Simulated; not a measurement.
# GeF2 (CdI2 type): how the settings move a single-point run

Aim: see which settings change the result for GeF2 (CdI2 type), by how much, and at what cost.

Method: reference: DFT, PBE, PAW with the program's default frozen-core files, scalar-relativistic.

## (1) The structure to begin with

It takes space group P-3m1 (No. 164, trigonal). Conventional cell: a = 3.593 Å, b = 3.593 Å, c = 5.052 Å, α = 90.00°, β = 90.00°, γ = 120.00°. Around Ge (site symmetry -3m) lie 6 F at 2.29 Å. F (site symmetry 3m) has 3 Ge at 2.29 Å as nearest neighbours.

Structure file:

```cif
data_structure
_symmetry_space_group_name_H-M 'P 1'
_symmetry_Int_Tables_number 1
_cell_length_a 3.5930
_cell_length_b 3.5930
_cell_length_c 5.0516
_cell_angle_alpha 90.000
_cell_angle_beta 90.000
_cell_angle_gamma 120.000
_cell_volume 56.48
loop_
_atom_site_label
_atom_site_type_symbol
_atom_site_fract_x
_atom_site_fract_y
_atom_site_fract_z
_atom_site_occupancy
Ge1 Ge 0.00000 0.00000 0.00000 1
F1 F 0.33333 0.66667 0.19334 1
F2 F 0.66667 0.33333 0.80666 1
```

## (2) The reference run

Contents of input.yaml:

```yaml
crystal:
  lattice:
    - [3.5929563417, 0.0, 0.0]
    - [-1.7964781709, 3.1115914666, 0.0]
    - [0.0, 0.0, 5.0516254692]
  atoms:
    - { symbol: Ge, position: [0.0, 0.0, 0.0] }
    - { symbol: F, position: [0.3333333333, 0.6666666667, 0.1933446825] }
    - { symbol: F, position: [0.6666666667, 0.3333333333, 0.8066553175] }
kpoints:
  mp_grid: { grid: [16, 16, 9] }
  band_path:
    path:
      - [0.0, 0.0, 0.0]
      - [0.5, 0.0, 0.0]
      - [0.3333333333, 0.3333333333, 0.0]
      - [0.0, 0.0, 0.0]
      - [0.0, 0.0, 0.5]
      - [0.5, 0.0, 0.5]
      - [0.3333333333, 0.3333333333, 0.5]
      - [0.0, 0.0, 0.5]
      - [0.5, 0.0, 0.5]
    npoints: 14
scf:
  occupations: { method: fermi_dirac, width: 0.05 }
hamiltonian:
  xc: pbe
  pseudopotentials: { kind: paw }
output:
  forces: true
  stress: true
  eigenvalues: true
  efg: { contact_densities: true }
  populations: true
  bader: true
  dos: { projected: true, de: 0.2, e_range: [-14, 8] }
  write_density: true
  write_potential: true
  elf: true
  volumetric_format: npy
```

Command:

```bash
dft run input.yaml --threads 1 --pin off --max-ram 3072MiB --backend cpu --events-out ev --progress --plain --runs-dir out
```

The main lines of its log:

```text
[...]
Basis set: ecut = 420 eV, 1085 PW (Γ), exchange–correlation on 50×50×72 points (8 copies of the dense FFT grid, shifted against one another)
[...]
k-points: 234 of 2304
[...]
SCF iter   1: F=—  HF=-5911.719593 eV  |F-HF|=—  |Δ(HF+E_count)|=         —  Δρ=5.56e-3  dr2=1.27e-2  ethr=1.77e-3  ⟨swp⟩=6.1  Hψ=19657  notcnv=0
preconditioner: auto → Resta (q_TF=auto, 2.427 Å⁻¹)  ε∞=2.7  [insulator: Δε(μ)=2.505 eV  Ē_g=19.840 eV  σ=0.050 eV  W_gap=1.00  n_scr=20 (ndim 8)  ℏωp=26.1 eV  f_vac=0.305  D(μ)=0.00/eV (n_scr^D=0)  ε∞_Penn≈2.7]
SCF iter   2: F=—  HF=-5911.717627 eV  |F-HF|=—  |Δ(HF+E_count)|=   1.97e-3  Δρ=2.72e-3  dr2=1.73e-3  ethr=4.53e-5  ⟨swp⟩=2.7  Hψ=9776  notcnv=0
[...]
SCF iter   6: F=—  HF=-5911.717993 eV  |F-HF|=—  |Δ(HF+E_count)|=   7.49e-6  Δρ=1.56e-5  dr2=1.38e-7  ethr=1.39e-8  ⟨swp⟩=2.0  Hψ=7468  notcnv=0
SCF iter   7: F=-5911.717994 eV  HF=-5911.717994 eV  |F-HF|=1.50e-8  |Δ(HF+E_count)|=   2.12e-7  Δρ=3.65e-6  dr2=7.93e-9  ethr=3.57e-10  ⟨swp⟩=8.8  Hψ=29554  notcnv=0
[...]
SCF converged after 7 iterations
Free energy (F): -5911.717994 eV
[...]
E sigma→0 (E₀):  -5911.717994 eV
Fermi energy:    3.163703 eV
[...]
  P = ⅓ Tr σ = 0.0116 GPa (0.116 kbar)
[...]
```

Wall time 35 s (1 thread, shared host).

## (3) Changed: occupations.method tetrahedron, width left out

Edit input.yaml of step 2 so:

```diff
@@ -24,3 +24,3 @@
 scf:
-  occupations: { method: fermi_dirac, width: 0.05 }
+  occupations: { method: tetrahedron }
 hamiltonian:
@@ -34,7 +34 @@
   populations: true
-  bader: true
-  dos: { projected: true, de: 0.2, e_range: [-14, 8] }
-  write_density: true
-  write_potential: true
-  elf: true
-  volumetric_format: npy
```

Command:

```bash
dft run input.yaml --threads 1 --pin off --max-ram 3072MiB --backend cpu --events-out ev --progress --plain --runs-dir out
```

The log of the run:

```text
Warning: output.forces, output.stress, relax.cell or npt_langevin: where a Kohn–Sham band that disperses or a degenerate level is filled in part under the method tetrahedron, the forces or the stress that this run publishes need not agree with its energy (scf.occupations.method in the input reference, under Limitations); prefer a smearing scheme for the forces or the stress
Engine: dft
Pseudopotentials: kind: paw
Pseudopotential: Ge, paw, valence charge 14, recommended cutoff 420 eV (normal)
Pseudopotential: F, paw, valence charge 7, recommended cutoff 420 eV (normal)
Functional definition: PBE
  parameter kappa = 0.804
  parameter beta = 0.06672455060314922
  exchange = pbe_x(kappa = kappa, mu = beta*pi^2/3)
  correlation = pbe_c(beta = beta)
Crystal: 3 atoms, lattice volume = 56.476 Å³
Basis set: ecut = 420 eV, 1085 PW (Γ), exchange–correlation on 50×50×72 points (8 copies of the dense FFT grid, shifted against one another)
Bands: 18, of which v1, the nominal top of the filled ones, is band 14 counted from 1 (13 counted from 0)
Symmetry: 12 space group operations
Space group: P-3m1 (ITA 164), of the structure as read, at distance tolerance 3.8e-5 Å
k-points: 234 of 2304
Non-local potential: Ge, projectors of the file, l = 0: 2, l = 1: 2, l = 2: 3, l = 3: 1
Non-local potential: F, projectors of the file, l = 0: 2, l = 1: 2, l = 2: 1
PAW form: soft (Blöchl's): semilocal exchange-correlation on the pseudo side does not see the compensation charge
PAW one-centre angular grid: Ge, 590 points (default); XC on 64 Gauss nodes
PAW one-centre angular grid: F, 110 points (default); XC on 64 Gauss nodes
Initial density: superposition of atomic densities (neutral atoms: chi_scale 0, normalization atom), corrected by the library's trained network
Initial wavefunctions: pseudopotential atomic-orbital guess
Functional: x = pbe(κ = 0.804, μ = 0.2195149727645171), c = pbe(β = 0.06672455060314922)
SCF iter   1: F=—  HF=-5911.719555 eV  |F-HF|=—  |Δ(HF+E_count)|=         —  Δρ=5.60e-3  dr2=1.29e-2  ethr=1.77e-3  ⟨swp⟩=6.3  Hψ=19654  notcnv=0
preconditioner: auto → Resta (q_TF=auto, 2.427 Å⁻¹)  ε∞=2.7  [insulator: Δε(μ)=2.505 eV  Ē_g=19.840 eV  n_scr=20 (ndim 8)  ℏωp=26.1 eV  f_vac=0.305  ε∞_Penn≈2.7]
SCF iter   2: F=—  HF=-5911.717641 eV  |F-HF|=—  |Δ(HF+E_count)|=   1.91e-3  Δρ=2.77e-3  dr2=1.79e-3  ethr=4.60e-5  ⟨swp⟩=2.5  Hψ=9378  notcnv=0
SCF iter   3: F=—  HF=-5911.717718 eV  |F-HF|=—  |Δ(HF+E_count)|=   7.77e-5  Δρ=1.19e-3  dr2=4.78e-4  ethr=6.38e-6  ⟨swp⟩=2.0  Hψ=6316  notcnv=0
SCF iter   4: F=—  HF=-5911.717999 eV  |F-HF|=—  |Δ(HF+E_count)|=   2.81e-4  Δρ=3.07e-4  dr2=4.46e-5  ethr=1.71e-6  ⟨swp⟩=3.1  Hψ=7318  notcnv=0
SCF iter   5: F=—  HF=-5911.717986 eV  |F-HF|=—  |Δ(HF+E_count)|=   1.31e-5  Δρ=7.19e-5  dr2=3.60e-6  ethr=1.59e-7  ⟨swp⟩=3.0  Hψ=8753  notcnv=0
SCF iter   6: F=—  HF=-5911.717993 eV  |F-HF|=—  |Δ(HF+E_count)|=   6.99e-6  Δρ=1.54e-5  dr2=1.39e-7  ethr=1.28e-8  ⟨swp⟩=4.0  Hψ=9137  notcnv=0
SCF iter   7: F=-5911.717994 eV  HF=-5911.717994 eV  |F-HF|=1.56e-8  |Δ(HF+E_count)|=   2.45e-7  Δρ=3.70e-6  dr2=8.28e-9  ethr=3.57e-10  ⟨swp⟩=4.0  Hψ=13338  notcnv=0
SCF 1 converged in 7 iterations: F = -5911.717994 eV  dr2 = 8.28e-9
NSCF: frozen V_eff on 113 k-points
SCF converged after 7 iterations
Stability not checked: this state was not tested for a lower state beside it, because cold or Methfessel-Paxton smearing, or corrected tetrahedra, fill the levels in a way that the test cannot read (fill_not_monotonic; see scf.lower_state_search)
Free energy (F): -5911.717994 eV
Harris-Foulkes:  -5911.717994 eV  (|F-HF|=1.56e-8)
Internal energy: -5911.717994 eV  (E = F + TS)
E sigma→0 (E₀):  -5911.717994 eV
Fermi energy:    1.856600 eV
--- Per-component energies (eV) ---
  E_band       = -323.045332
  E_kinetic    = 518.516146
  E_local      = -4350.381199  (includes V_loc(G=0)·N_el)
  E_nonlocal   = 557.236880
  E_hartree    = 1822.937435
  E_xc         = -233.941272
  E_vxc        = -266.955507  (∫ρ·V_xc dr)
  E_paw        = -2411.104135  (= ΣΔE_a)
  E_vpaw       = -427.343018  (= ΣTr[D̂ρ^β])
  E_aug_tail   = 0.004668  (compensation charges beyond the density's cutoff)
  E_ewald      = -1814.986517
  E_smearing   = -0.000000  (= −TS)
  E_closure    = -0.000000  (closes the sum)
  Σ components = -5911.717994   (vs F -5911.717994, Δ=0.00e0)
--- Forces (eV/Å), atoms counted from 1 ---
  atom   1  Ge     0.00000000     0.00000000    -0.00000000
  atom   2  F      0.00000000    -0.00000000    -0.00039724
  atom   3  F     -0.00000000     0.00000000     0.00039724
  max |Σ_I F_I| component: 9.25e-18 eV/Å
--- Stress (GPa, compression-positive) ---
       -0.005303      -0.000000       0.000000
       -0.000000      -0.005303       0.000000
        0.000000       0.000000       0.045424
  P = ⅓ Tr σ = 0.0116 GPa (0.116 kbar)
--- PAW observables at the nuclei: V_zz in 10²¹ V/m², potentials from the cell's mean, atoms counted from 1 ---
  atom   1  Ge V_zz =    +5.804431   η = 0.0000   by run symmetry: allowed
            electrostatic potential = -4314.836291 V   contact ρ = 210342.166319 e/Å³
  atom   2  F  V_zz =    -3.523486   η = 0.0000   by run symmetry: allowed
            electrostatic potential = -734.229645 V   contact ρ = 3129.469608 e/Å³
  atom   3  F  V_zz =    -3.523486   η = 0.0000   by run symmetry: allowed
            electrostatic potential = -734.229645 V   contact ρ = 3129.469608 e/Å³
--- Band table (eV; the first three rows and the last of 234) ---
  k-point 0: bands = ["-21.9385", "-21.9005", "-21.9005", "-21.8912", "-21.8912", "-20.2565", "-19.7361", "-4.4032", "-1.5706", "-1.5706", "-1.4575", "-1.4575", "-0.6589", "-0.3264", "4.9238", "8.2748", "8.2748", "9.5442"]
  k-point 1: bands = ["-21.9385", "-21.9005", "-21.9005", "-21.8912", "-21.8912", "-20.2542", "-19.7385", "-4.4029", "-1.5689", "-1.5689", "-1.4588", "-1.4588", "-0.7407", "-0.2322", "4.8418", "8.2737", "8.2737", "9.7472"]
  k-point 2: bands = ["-21.9385", "-21.9005", "-21.9005", "-21.8912", "-21.8912", "-20.2485", "-19.7447", "-4.4020", "-1.5637", "-1.5637", "-1.4626", "-1.4626", "-0.8709", "-0.0689", "4.6485", "8.2709", "8.2709", "10.2948"]
  k-point 233: bands = ["-21.9647", "-21.9478", "-21.9085", "-21.8938", "-21.8911", "-19.8332", "-19.7750", "-5.4748", "-2.8112", "-2.7661", "-1.9003", "-0.7903", "-0.7609", "1.8566", "6.6747", "7.4373", "7.8137", "12.1442"]
--- Löwdin populations: 3 sites ---
  site symbol       q [e]
     0     Ge     12.9602
     1      F      7.4805
     2      F      7.4805
  spilling = 0.002813 (of n_electrons = 28.000000)
```

Wall time 12 s (1 thread, shared host).

The changed input (smearing) leaves the energy the same to the digits printed.

## (4) Changing settings: occupations.method cold, occupations.width 0.001, dr2_threshold 1.0e-11

Edit input.yaml of step 2 so:

```diff
@@ -24,3 +24,4 @@
 scf:
-  occupations: { method: fermi_dirac, width: 0.05 }
+  occupations: { method: cold, width: 0.001 }
+  convergence: { dr2_threshold: 1.0e-11 }
 hamiltonian:
@@ -34,7 +35 @@
   populations: true
-  bader: true
-  dos: { projected: true, de: 0.2, e_range: [-14, 8] }
-  write_density: true
-  write_potential: true
-  elf: true
-  volumetric_format: npy
```

Command:

```bash
dft run input.yaml --threads 1 --pin off --max-ram 3072MiB --backend cpu --events-out ev --progress --plain --runs-dir out
```

The log of the run:

```text
[... 9 set-up lines as earlier in the session ...]
Crystal: 3 atoms, lattice volume = 56.476 Å³
Basis set: ecut = 420 eV, 1085 PW (Γ), exchange–correlation on 50×50×72 points (8 copies of the dense FFT grid, shifted against one another)
Bands: 18, of which v1, the nominal top of the filled ones, is band 14 counted from 1 (13 counted from 0)
[... 2 set-up lines as earlier in the session ...]
k-points: 234 of 2304
[... 8 set-up lines as earlier in the session ...]
SCF iter   1: F=—  HF=-5911.719555 eV  |F-HF|=—  |Δ(HF+E_count)|=         —  Δρ=5.60e-3  dr2=1.29e-2  ethr=1.77e-3  ⟨swp⟩=6.3  Hψ=19654  notcnv=0
preconditioner: auto → Resta (q_TF=auto, 2.427 Å⁻¹)  ε∞=2.7  [insulator: Δε(μ)=2.505 eV  Ē_g=19.840 eV  σ=0.001 eV  W_gap=1.00  n_scr=20 (ndim 8)  ℏωp=26.1 eV  f_vac=0.305  D(μ)=0.00/eV (n_scr^D=0)  ε∞_Penn≈2.7]
SCF iter   2: F=—  HF=-5911.717641 eV  |F-HF|=—  |Δ(HF+E_count)|=   1.91e-3  S|Δr|=    0.00e0  Δρ=2.77e-3  dr2=1.79e-3  ethr=4.60e-5  ⟨swp⟩=2.5  Hψ=9378  notcnv=0
SCF iter   3: F=—  HF=-5911.717718 eV  |F-HF|=—  |Δ(HF+E_count)|=   7.77e-5  S|Δr|=    0.00e0  Δρ=1.19e-3  dr2=4.78e-4  ethr=6.38e-6  ⟨swp⟩=2.0  Hψ=6316  notcnv=0
SCF iter   4: F=—  HF=-5911.717999 eV  |F-HF|=—  |Δ(HF+E_count)|=   2.81e-4  S|Δr|=    0.00e0  Δρ=3.07e-4  dr2=4.46e-5  ethr=1.71e-6  ⟨swp⟩=3.1  Hψ=7318  notcnv=0
SCF iter   5: F=—  HF=-5911.717986 eV  |F-HF|=—  |Δ(HF+E_count)|=   1.37e-5  S|Δr|=    0.00e0  Δρ=7.19e-5  dr2=3.60e-6  ethr=1.59e-7  ⟨swp⟩=3.0  Hψ=8753  notcnv=0
SCF iter   6: F=—  HF=-5911.717993 eV  |F-HF|=—  |Δ(HF+E_count)|=   7.03e-6  S|Δr|=    0.00e0  Δρ=1.54e-5  dr2=1.39e-7  ethr=1.28e-8  ⟨swp⟩=3.6  Hψ=8559  notcnv=0
SCF iter   7: F=—  HF=-5911.717994 eV  |F-HF|=—  |Δ(HF+E_count)|=   8.12e-7  S|Δr|=    0.00e0  Δρ=3.71e-6  dr2=8.31e-9  ethr=4.96e-10  ⟨swp⟩=2.0  Hψ=8416  notcnv=0
SCF iter   8: F=—  HF=-5911.717994 eV  |F-HF|=—  |Δ(HF+E_count)|=   1.80e-8  S|Δr|=    0.00e0  Δρ=5.36e-7  dr2=1.54e-10  ethr=2.97e-11  ⟨swp⟩=2.0  Hψ=7488  notcnv=0
SCF iter   9: F=-5911.717994 eV  HF=-5911.717994 eV  |F-HF|=1.36e-11  |Δ(HF+E_count)|=  4.51e-10  S|Δr|=    0.00e0  Δρ=1.26e-7  dr2=8.80e-12  ethr=1.00e-12  ⟨swp⟩=4.1  Hψ=20222  notcnv=0
SCF 1 converged in 9 iterations: F = -5911.717994 eV  dr2 = 8.80e-12
NSCF: frozen V_eff on 113 k-points
SCF converged after 9 iterations
Stability not checked: this state was not tested for a lower state beside it, because cold or Methfessel-Paxton smearing, or corrected tetrahedra, fill the levels in a way that the test cannot read (fill_not_monotonic; see scf.lower_state_search)
Free energy (F): -5911.717994 eV
Harris-Foulkes:  -5911.717994 eV  (|F-HF|=1.36e-11)
Internal energy: -5911.717994 eV  (E = F + TS)
E sigma→0 (E₀):  -5911.717994 eV
Fermi energy:    3.090904 eV
Step filling:    the computed levels leave a gap of 2.4672 eV = 2467.2 smearing widths at the electron count; against every level under it full and every level over it empty, smearing changes F+E_penalty+E_count by +0.00e0 meV and its σ→0 estimate by +0.00e0 meV
--- Per-component energies (eV) ---
  E_band       = -323.046441
  E_kinetic    = 518.516238
  E_local      = -4350.382705  (includes V_loc(G=0)·N_el)
  E_nonlocal   = 557.236959
  E_hartree    = 1822.938573
  E_xc         = -233.941238
  E_vxc        = -266.955461  (∫ρ·V_xc dr)
  E_paw        = -2411.103972  (= ΣΔE_a)
  E_vpaw       = -427.343270  (= ΣTr[D̂ρ^β])
  E_aug_tail   = 0.004668  (compensation charges beyond the density's cutoff)
  E_ewald      = -1814.986517
  E_smearing   = -0.000000  (= −TS)
  E_closure    = 0.000000  (closes the sum)
  Σ components = -5911.717994   (vs F -5911.717994, Δ=0.00e0)
--- Forces (eV/Å), atoms counted from 1 ---
  atom   1  Ge    -0.00000000     0.00000000    -0.00000000
  atom   2  F      0.00000000    -0.00000000    -0.00041269
  atom   3  F     -0.00000000     0.00000000     0.00041269
  max |Σ_I F_I| component: 4.63e-18 eV/Å
--- Stress (GPa, compression-positive) ---
       -0.005390      -0.000000       0.000000
       -0.000000      -0.005390       0.000000
        0.000000       0.000000       0.045532
  P = ⅓ Tr σ = 0.0116 GPa (0.116 kbar)
--- PAW observables at the nuclei: V_zz in 10²¹ V/m², potentials from the cell's mean, atoms counted from 1 ---
  atom   1  Ge V_zz =    +5.804436   η = 0.0000   by run symmetry: allowed
            electrostatic potential = -4314.836524 V   contact ρ = 210342.165622 e/Å³
  atom   2  F  V_zz =    -3.523497   η = 0.0000   by run symmetry: allowed
            electrostatic potential = -734.229781 V   contact ρ = 3129.469596 e/Å³
  atom   3  F  V_zz =    -3.523497   η = 0.0000   by run symmetry: allowed
            electrostatic potential = -734.229781 V   contact ρ = 3129.469596 e/Å³
--- Band table (eV; the first three rows and the last of 234) ---
  k-point 0: bands = ["-21.9386", "-21.9006", "-21.9006", "-21.8913", "-21.8913", "-20.2565", "-19.7361", "-4.4032", "-1.5706", "-1.5706", "-1.4575", "-1.4575", "-0.6589", "-0.3264", "4.9238", "8.2748", "8.2748", "9.5441"]
  k-point 1: bands = ["-21.9386", "-21.9006", "-21.9006", "-21.8913", "-21.8913", "-20.2543", "-19.7385", "-4.4029", "-1.5689", "-1.5689", "-1.4588", "-1.4588", "-0.7407", "-0.2322", "4.8419", "8.2737", "8.2737", "9.7472"]
  k-point 2: bands = ["-21.9385", "-21.9006", "-21.9006", "-21.8913", "-21.8913", "-20.2485", "-19.7447", "-4.4020", "-1.5637", "-1.5637", "-1.4626", "-1.4626", "-0.8710", "-0.0690", "4.6485", "8.2709", "8.2709", "10.2948"]
  k-point 233: bands = ["-21.9648", "-21.9478", "-21.9086", "-21.8939", "-21.8912", "-19.8332", "-19.7750", "-5.4748", "-2.8112", "-2.7661", "-1.9003", "-0.7903", "-0.7610", "1.8566", "6.6747", "7.4373", "7.8137", "12.1444"]
--- Löwdin populations: 3 sites ---
  site symbol       q [e]
     0     Ge     12.9602
     1      F      7.4805
     2      F      7.4805
  spilling = 0.002813 (of n_electrons = 28.000000)
```

Run time: 16 s. Hardware: 1 thread, shared host.

The changed input (smearing and convergence setting) leaves the energy the same to the digits printed.

## (5) Comparison

```tsv
run	ending	energy change	pressure (GPa)	gap (eV)	force (eV/Å)	cycles	time
reference	converged	0	0.0	2.47	0.00	7	35 s
1: occupations.method tetrahedron, width left out	converged	0.0 meV/atom (σ→0)	0.0	2.47	0.00	7	12 s
2: occupations.method cold, occupations.width 0.001, dr2_threshold 1.0e-11	converged	0.0 meV/atom (σ→0)	0.0	2.47	0.00	9	16 s
```

Times don't compare one to one where runs were asked for different outputs or read a saved state (see the inputs); cycles may leave out searches for a lower state.

Residual by cycle in the longest SCF loop of each run; runs are numbered as in the table. The quantity is the density residual dr2, in eV.

```tsv
cycle	reference	run 1	run 2
1	0.0127	0.0129	0.0129
2	0.00173	0.00179	0.00179
3	4.8e-4	4.8e-4	4.8e-4
4	4.9e-5	4.5e-5	4.5e-5
5	3.9e-6	3.6e-6	3.6e-6
6	1.4e-7	1.4e-7	1.4e-7
7	7.9e-9	8.3e-9	8.3e-9
8	-	-	1.5e-10
9	-	-	8.8e-12
```

**Reading.** Of the converged runs whose energies compare with the reference's, none moves it noticeably.

These are semilocal Kohn-Sham gaps, which aren't the measured quantity. Such gaps usually fall short of the measured ones.
